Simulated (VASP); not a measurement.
# C3OH4 in VASP: notebook

One molecule, C3OH4, is run at these levels: RPBE+D3(BJ), optB86b-vdW, rev-vdW-DF2, LDA; tasks: single point.

All numbers are computed with VASP 6.6.1; they aren't measurements. Logs are shortened: lines on timing, memory, paths and dates and some standing lists are left out, and cuts for length are marked.

**1. Starting point**

The cell holds a molecule in a box, 8 atoms: a = 14.309 Å, b = 14.809 Å, c = 15.309 Å, α = 90.00°, β = 90.00°, γ = 90.00°.

**2. Single point, RPBE+D3(BJ)**

Contents of INCAR:

```
PREC = Accurate
ENCUT = 400
EDIFF = 1E-6
ISMEAR = 0
SIGMA = 0.01
LREAL = F
LASPH = T
NELM = 60
ALGO = Normal
ISIF = 2
LWAVE = F
LCHARG = F
GGA = RP
IVDW = 12
NBANDS = 21
ISYM = 0
```

Contents of KPOINTS:

```
Automatic mesh
0
Gamma
  1 1 1
```

Contents of POSCAR:

```
H4C3O                                   
1.0
   14.3087968257      0.0000000000      0.0000000000
    0.0000000000     14.8087968257      0.0000000000
    0.0000000000      0.0000000000     15.3087968257
  C               O               H             
     3     1     4
Selective dynamics
Direct
     0.5388529785000031    0.4989748381999988    0.4291853742999976   F   F   F
     0.5140593585947880    0.4717701949586311    0.5094894370951126   T   T   T
     0.4526496645521434    0.5273967203114389    0.5644673736381223   T   T   T
     0.4272999744682059    0.5067773820151120    0.6382764394429420   T   T   T
     0.5843651759539898    0.4586770506293754    0.3873775788331228   T   T   T
     0.5138099508504608    0.5632667374197824    0.4028953864932365   T   T   T
     0.5380715575118437    0.4078430314688203    0.5373602754004418   T   T   T
     0.4294404845202887    0.5923452862195779    0.5337557461715690   T   T   T
```

Potentials or basis: VASP PAW PBE potentials, release 64 (C, O, H).

The run is started by

```console
$ cat potpaw_PBE.64/C/POTCAR potpaw_PBE.64/O/POTCAR potpaw_PBE.64/H/POTCAR > POTCAR
$ mpirun -np 4 vasp_gam > vasp.out
```

OUTCAR:

```text
PREC = Accurate
   ENCUT = 400
   EDIFF = 1E-6
   ISMEAR = 0
   LREAL = F
   LASPH = T
   NELM = 60
   ISIF = 2
   GGA = RP
   IVDW = 12
   ISYM = 0
 IVDW          = 12

 ion  position               nearest neighbor table
   1  0.539  0.499  0.429-   5 1.09   6 1.09   2 1.34
   2  0.514  0.472  0.509-   7 1.09   1 1.34   3 1.47
   3  0.453  0.527  0.564-   8 1.12   4 1.23   2 1.47
   4  0.427  0.507  0.638-   3 1.23
   5  0.584  0.459  0.387-   1 1.09
   6  0.514  0.563  0.403-   1 1.09
   7  0.538  0.408  0.537-   2 1.09
   8  0.429  0.592  0.534-   3 1.12

IMPORTANT INFORMATION: All symmetrisations will be switched off!
NOSYMM: (Re-)initialisation of all symmetry stuff for point group C_1.

----------------------------------------------------------------------------------------

                                     Primitive cell

  volume of cell :    3243.8738

  direct lattice vectors                    reciprocal lattice vectors
    14.308796826  0.000000000  0.000000000     0.069887078  0.000000000  0.000000000
     0.000000000 14.808796826  0.000000000     0.000000000  0.067527431  0.000000000
     0.000000000  0.000000000 15.308796826     0.000000000  0.000000000  0.065321920

  length of vectors
    14.308796826 14.808796826 15.308796826     0.069887078  0.067527431  0.065321920

  position of ions in fractional coordinates (direct lattice)
     0.538852979  0.498974838  0.429185374
     0.514059359  0.471770195  0.509489437
     0.452649665  0.527396720  0.564467374
     0.427299974  0.506777382  0.638276439
     0.584365176  0.458677051  0.387377579
     0.513809951  0.563266737  0.402895386
     0.538071558  0.407843031  0.537360275
     0.429440485  0.592345286  0.533755746

  ion indices of the primitive-cell ions
   primitive index   ion index
                 1           1
                 2           2
                 3           3
                 4           4
                 5           5
                 6           6
                 7           7
                 8           8

----------------------------------------------------------------------------------------

 KPOINTS: Automatic mesh

Automatic generation of k-mesh.
 Grid dimensions read from file:
[... 43 lines left out ...]
   EDIFFG = 0.1E-04   stopping-criterion for IOM
   NSW    =      0    number of steps for IOM
   IBRION =     -1    ionic relax: 0-MD 1-quasi-New 2-CG
   NFREE  =      0    steps in history (QN), initial steepest desc. (CG)
   ISIF   =      2    stress and relaxation
   ISYM   =      0    0-nonsym 1-usesym 2-fastsym
   POTIM  = 0.5000    time-step for ionic-motion
   TEBEG  =    0.0;   TEEND  =   0.0 temperature during run
   PSTRESS=    0.0 pullay stress
   NELECT =      22.0000    total number of electrons
   NUPDOWN=      -1.0000    fix difference up-down
   EMIN   =  10.00;   EMAX   =-10.00  energy-range for DOS
   EFERMI =   0.00;   METHOD = LEGACY
   ISMEAR =     0;   SIGMA  =   0.01  broadening in eV -4-tet -1-fermi 0-gaus
   EFERMI_NEDOS =   21; number of points for ismear=-14 and -15
   IALGO  =     38    algorithm
   IMIX   =      4    mixing-type and parameters
     AMIX     =   0.40;   BMIX     =  1.00
     AMIX_MAG =   1.60;   BMIX_MAG =  1.00
  volume/ion in A,a.u.               =     405.48      2736.34
  Fermi-wavevector in a.u.,A,eV,Ry     =   0.309881  0.585589  1.306513  0.096026
  Thomas-Fermi vector in A             =   1.187001
   LORBIT       =      0    0 simple, 1 ext, 2 COOP (PROOUT), +10 PAW based schemes
   GGA     = RP    functional components
   LHFCALC =     F    Hartree Fock is set to
   AEXX    =    0.0000 exact exchange contribution
   IVDW    =    12    specifies the selected vdW correction
   LEPSILON=     F    determine dielectric tensor
   LRPA    =     F    only Hartree local field effects (RPA)
 non-spin polarized calculation
 Gauss-broadening in eV      SIGMA  =   0.01
  energy-cutoff  :      400.00
  volume of cell :     3243.87
 maximum number of plane-waves:     29472
 NGX is ok and might be reduce to    96
   NGX = 47   NGY = 49   NGZ = 49

 number of electron      21.9999999 magnetization

 Free energy of the ion-electron system (eV)
  ---------------------------------------------------
  ext. energy  EPLUGINS =         0.00000000
  ---------------------------------------------------
  free energy    TOTEN  =       -46.51172125 eV

  energy without entropy =      -46.51172125  energy(sigma->0) =      -46.51172125

 E-fermi :  -5.8208     XC(G=0):  -0.4283

 val. band max:       -5.8670854831   @ k =   0.0000   0.0000   0.0000
 cond. band min:      -2.9218917688   @ k =   0.0000   0.0000   0.0000
 fundamental gap:      2.9451937143
 Fermi energy:        -5.8207869766

 k-point     1 :       0.0000    0.0000    0.0000
  band No.  band energies     occupation
      1     -26.0909      2.00000
      2     -20.0162      2.00000
      3     -16.0583      2.00000
      4     -14.0749      2.00000
      5     -11.6244      2.00000
      6     -11.5670      2.00000
[... 15 lines left out ...]
     22       0.9798      0.00000
     23       1.0097      0.00000
 [bands above 23 left out]

------------------------ aborting loop because EDIFF is reached ----------------------------------------

 Edisp (eV)   -0.68932

 E8    (eV) :    -0.3033

  FORCE on cell =-STRESS in cart. coord.  units (eV):
  Direction    XX          YY          ZZ          XY          YZ          ZX
  --------------------------------------------------------------------------------------
  -------------------------------------------------------------------------------------
  Total      -1.12530    -1.18129    -0.51764     0.04611    -0.14767    -0.26400
  in kB      -0.55580    -0.58345    -0.25566     0.02277    -0.07294    -0.13039
  external pressure =       -0.46 kB  Pullay stress =        0.00 kB

 VOLUME and BASIS-vectors are now :
 -----------------------------------------------------------------------------
  energy-cutoff  :      400.00
  volume of cell :     3243.87
      direct lattice vectors                 reciprocal lattice vectors
    14.308796826  0.000000000  0.000000000     0.069887078  0.000000000  0.000000000
     0.000000000 14.808796826  0.000000000     0.000000000  0.067527431  0.000000000
     0.000000000  0.000000000 15.308796826     0.000000000  0.000000000  0.065321920

 POSITION                                       TOTAL-FORCE (eV/Angst)
 -----------------------------------------------------------------------------------
      7.71034      7.38922      6.57031         0.040124      0.053379     -0.149059
      7.35557      6.98635      7.79967         0.042877     -0.160139      0.103727
      6.47687      7.81011      8.64132         0.013356      0.158808     -0.220380
      6.11415      7.50476      9.77124        -0.091604     -0.091134      0.302985
      8.36156      6.79246      5.93028         0.001970      0.006698     -0.012547
      7.35200      8.34130      6.16784        -0.003932     -0.007240      0.016558
      7.69916      6.03966      8.22634        -0.010636      0.029660     -0.012932
      6.14478      8.77192      8.17116         0.007844      0.009969     -0.028353
 -----------------------------------------------------------------------------------
    total drift:                                0.000336      0.000892      0.000525

  FREE ENERGIE OF THE ION-ELECTRON SYSTEM (eV)
  ---------------------------------------------------
  free  energy   TOTEN  =       -47.2010422951 eV

  energy  without entropy=      -47.2010422951  energy(sigma->0) =      -47.20104230
```

OSZICAR:

```text
N       E                     dE             d eps       ncg     rms          rms(c)
DAV:   1     0.150617326866E+03    0.15062E+03   -0.49117E+03    64   0.389E+02
DAV:   2     0.313664113558E+00   -0.15030E+03   -0.14732E+03    96   0.936E+01
DAV:   3    -0.456501456257E+02   -0.45964E+02   -0.45327E+02    64   0.584E+01
[... 18 lines left out ...]
DAV:  22    -0.465117125895E+02   -0.57103E-05   -0.10091E-07    56   0.114E-03    0.268E-04
DAV:  23    -0.465117180338E+02   -0.54443E-05   -0.11303E-07    48   0.108E-03    0.181E-04
DAV:  24    -0.465117194694E+02   -0.14356E-05   -0.16992E-08    40   0.483E-04    0.139E-04
DAV:  25    -0.465117208311E+02   -0.13617E-05   -0.26936E-08    40   0.555E-04    0.682E-05
DAV:  26    -0.465117212452E+02   -0.41406E-06   -0.90552E-10    56   0.233E-04
   1 F= -.47201042E+02 E0= -.47201042E+02  d E =-.276757E-11
```

Run time: 52 s. Hardware: 4 MPI ranks of Intel Xeon Platinum 8488C (Sapphire Rapids), shared host; peak memory 0.57 GiB.

Results:

| Property | Result |
| --- | --- |
| Free energy | -47.2010 eV |
| Largest force | 0.329 eV/Å |
| Gap between the frontier levels | 2.95 eV |
| Dispersion energy per atom | -0.086 eV |

Forces on the atoms (eV/Å):
```
C    0.040  0.053 -0.149
C    0.043 -0.160  0.104
C    0.013  0.159 -0.220
O   -0.092 -0.091  0.303
H    0.002  0.007 -0.013
H   -0.004 -0.007  0.017
H   -0.011  0.030 -0.013
H    0.008  0.010 -0.028
```

Levels at points of the mesh, in eV from the valence-band top:
```
           k point  band 8  band 9  band 10  band 11  band 12  band 13  band 14  band 15
(0.00, 0.00, 0.00)   -3.95   -3.64    -1.47     0.00     2.95     5.37     5.58     5.75
```

Caveat: the cutoff is under 1.25 times the usual one of these potentials, so pressure, stress and relaxed cells hold a basis-set (Pulay) error; the standard files for N, O and F lose accuracy on very short bonds; the PAW data sets were made with another functional, which shifts forces and pressure a little.

**3. Single point, optB86b-vdW**

INCAR, as its differences from that of step 2:

```diff
@@ -12,4 +12,7 @@
 LCHARG = F
-GGA = RP
-IVDW = 12
+GGA = MK
+LUSE_VDW = T
+AGGAC = 0.0
+PARAM1 = 0.1234
+PARAM2 = 1.0
 NBANDS = 21
```

KPOINTS is that of step 2.

POSCAR is that of step 2.

Potentials or basis: VASP PAW PBE potentials, release 64 (C, O, H).

The run is started by

```console
$ cat potpaw_PBE.64/C/POTCAR potpaw_PBE.64/O/POTCAR potpaw_PBE.64/H/POTCAR > POTCAR
$ mpirun -np 4 vasp_gam > vasp.out
```

Run time: 8.7 min. Hardware: 4 MPI ranks of Intel Xeon Platinum 8488C (Sapphire Rapids), shared host; peak memory 1.6 GiB.

The run converged. Its results:

```
Free energy                     : -41.5210 eV
Largest force                   : 0.082 eV/Å
Gap between the frontier levels : 2.94 eV
```

Forces in eV/Å, atoms in the order of the input:
```
C   -0.022 -0.024  0.075
C   -0.003  0.013 -0.010
C    0.006 -0.026  0.019
O    0.027 -0.011 -0.043
H    0.019 -0.010 -0.028
H   -0.013  0.027 -0.006
H    0.008 -0.024  0.014
H   -0.022  0.055 -0.021
```

Levels at points of the mesh, in eV from the valence-band top:
```csv
k point,band 8,band 9,band 10,band 11,band 12,band 13,band 14,band 15
"(0.00, 0.00, 0.00)",-3.95,-3.60,-1.46,0.00,2.94,5.25,5.55,5.65
```

Caveat: the cutoff is under 1.25 times the usual one of these potentials, so pressure, stress and relaxed cells hold a basis-set (Pulay) error; the standard files for N, O and F lose accuracy on very short bonds; the PAW data sets were made with another functional, which shifts forces and pressure a little.

**4. Single point, rev-vdW-DF2**

INCAR, as its differences from that of step 3:

```diff
@@ -16,3 +16,4 @@
 PARAM1 = 0.1234
-PARAM2 = 1.0
+PARAM2 = 0.711357
+ZAB_VDW = -1.8867
 NBANDS = 21
```

KPOINTS is that of step 3.

POSCAR is that of step 3.

The run is started by

```console
$ cat potpaw_PBE.64/C/POTCAR potpaw_PBE.64/O/POTCAR potpaw_PBE.64/H/POTCAR > POTCAR
$ mpirun -np 4 vasp_gam > vasp.out
```

Run time: 7.4 min. Hardware: 4 MPI ranks of Intel Xeon Platinum 8488C (Sapphire Rapids), shared host; peak memory 1.6 GiB.

It converged, with:

```yaml
Free_energy: -42.4012 eV
Largest_force: 0.115 eV/Å
Gap_between_the_frontier_levels: 2.94 eV
```

Forces on the atoms (eV/Å):
```
C   -0.030 -0.036  0.105
C   -0.007  0.040 -0.034
C    0.010 -0.051  0.041
O    0.040  0.003 -0.088
H    0.010 -0.002 -0.019
H   -0.009  0.015  0.000
H    0.003 -0.013  0.010
H   -0.018  0.044 -0.016
```

Levels at points of the mesh, in eV from the valence-band top:
```csv
k point,band 9,band 10,band 11,band 12,band 13,band 14
"(0.00, 0.00, 0.00)",-3.59,-1.45,0.00,2.94,5.33,5.54
```

Caveat: the cutoff is under 1.25 times the usual one of these potentials, so pressure, stress and relaxed cells hold a basis-set (Pulay) error; the standard files for N, O and F lose accuracy on very short bonds; the PAW data sets were made with another functional, which shifts forces and pressure a little.

**5. Single point, LDA**

Contents of INCAR:

```
PREC = Accurate
ENCUT = 400
EDIFF = 1E-6
ISMEAR = 0
SIGMA = 0.01
LREAL = F
LASPH = T
NELM = 60
ALGO = Normal
ISIF = 2
LWAVE = F
LCHARG = F
GGA = CA
NBANDS = 21
ISYM = 0
```

KPOINTS is that of step 4.

POSCAR is that of step 4.

Potentials or basis: VASP PAW LDA potentials, release 64 (C, O, H).

The run is started by

```console
$ cat potpaw_LDA.64/C/POTCAR potpaw_LDA.64/O/POTCAR potpaw_LDA.64/H/POTCAR > POTCAR
$ mpirun -np 4 vasp_gam > vasp.out
```

It took 30 s on 4 MPI ranks of Intel Xeon Platinum 8488C (Sapphire Rapids), shared host; peak memory 0.44 GiB.

The run converged. Its results:

```
Free energy                     : -50.0658 eV
Largest force                   : 0.790 eV/Å
Gap between the frontier levels : 2.79 eV
```

Forces on the atoms (eV/Å):
```
C   -0.198 -0.179  0.630
C   -0.154  0.454 -0.227
C    0.101 -0.502  0.397
O    0.261  0.151 -0.730
H    0.065 -0.066 -0.057
H   -0.072  0.123  0.002
H    0.023 -0.090  0.062
H   -0.026  0.109 -0.077
```

Levels at points of the mesh, in eV from the valence-band top:
| k point | band 7 | band 8 | band 9 | band 10 | band 11 | band 12 | band 13 | band 14 | band 15 | band 16 |
| --- | --- | --- | --- | --- | --- | --- | --- | --- | --- | --- |
| (0.00, 0.00, 0.00) | -4.15 | -4.10 | -3.50 | -1.58 | 0.00 | 2.79 | 5.48 | 5.64 | 6.01 | 6.28 |

Caveat: the cutoff is under 1.25 times the usual one of these potentials, so pressure, stress and relaxed cells hold a basis-set (Pulay) error; the standard files for N, O and F lose accuracy on very short bonds.

**6. Summary**

| level | potentials or basis | gap on the mesh (eV) | largest force (eV/Å) |
| --- | --- | --- | --- |
| RPBE+D3(BJ) | VASP PAW PBE potentials, release 64 (C, O, H) | 2.95 | 0.33 |
| optB86b-vdW | VASP PAW PBE potentials, release 64 (C, O, H) | 2.94 | 0.08 |
| rev-vdW-DF2 | VASP PAW PBE potentials, release 64 (C, O, H) | 2.94 | 0.11 |
| LDA | VASP PAW LDA potentials, release 64 (C, O, H) | 2.79 | 0.79 |

Alike in all rows: task single point; no spin polarisation; cell as given; k mesh 1 × 1 × 1; cutoff (eV) 400; smearing gaussian 0.01 eV.

Caveats: the cutoff is under 1.25 times the usual one of these potentials, so pressure, stress and relaxed cells hold a basis-set (Pulay) error; the standard files for N, O and F lose accuracy on very short bonds; the PAW data sets were made with another functional, which shifts forces and pressure a little (some runs).

Total energies depend on the potentials used, so only differences within one code and one set of settings carry meaning.
